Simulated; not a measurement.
The system is GaAs.

```
Ga As
1.0
     0.00000    2.69589    2.69589
     2.69589    0.00000    2.69589
     2.69589    2.69589    0.00000
Ga As
1 1
Direct
  0.00000 0.00000 0.00000
  0.50000 0.50000 0.50000
```

The cell was built by a generator and needn't be a form met in nature.

* Program: an electronic-structure code
* Task: single point
* Functional: PBE
* Potentials or basis: built-in PAW
* Cutoff: 420 eV (not typed: the program's choice for these potentials)
* k mesh: 9 × 9 × 9
* Occupations: fermi-dirac, width 0.05 eV
* Spin: no spin polarisation

On this cell: pressure 0.0 GPa; largest force zero by symmetry; band gap on the k mesh none (metal or under the smearing width).

The same run follows on a disturbed copy (atoms moved at random, drawn with an rms of 0.05 Å):

```
Ga As
1.0
     0.00000    2.69589    2.69589
     2.69589    0.00000    2.69589
     2.69589    2.69589    0.00000
Ga As
1 1
Direct
  0.98561 0.01060 0.99575
  0.48661 0.49743 0.50321
```

Question: What does the disturbed cell give?

Answer: The energy (extrapolated to zero smearing) moves by +0.7 meV/atom; pressure 0.1 GPa; largest force 0.067 eV/Å; band gap on the k mesh none (metal or under the smearing width).

Forces on the atoms (eV/Å):
```
Ga  -0.024  0.035 -0.052
As   0.024 -0.035  0.052
```

Stress tensor (GPa, compression positive):
```
 0.02  0.00 -0.01
 0.00  0.05  0.01
-0.01  0.01  0.12
```

Cost: of two timed runs behind this (PBE single point; inputs of 2 atoms), the shorter needed 1.2 s of wall time and the longer 15 s, on one thread of Intel Xeon at 2.3 GHz. Launch command: `dft run input.yaml --threads 1 --pin off --max-ram 3584MiB --backend cpu --events-out ev --progress --plain --runs-dir out`. The hosts were shared with other jobs. The program was a development build.
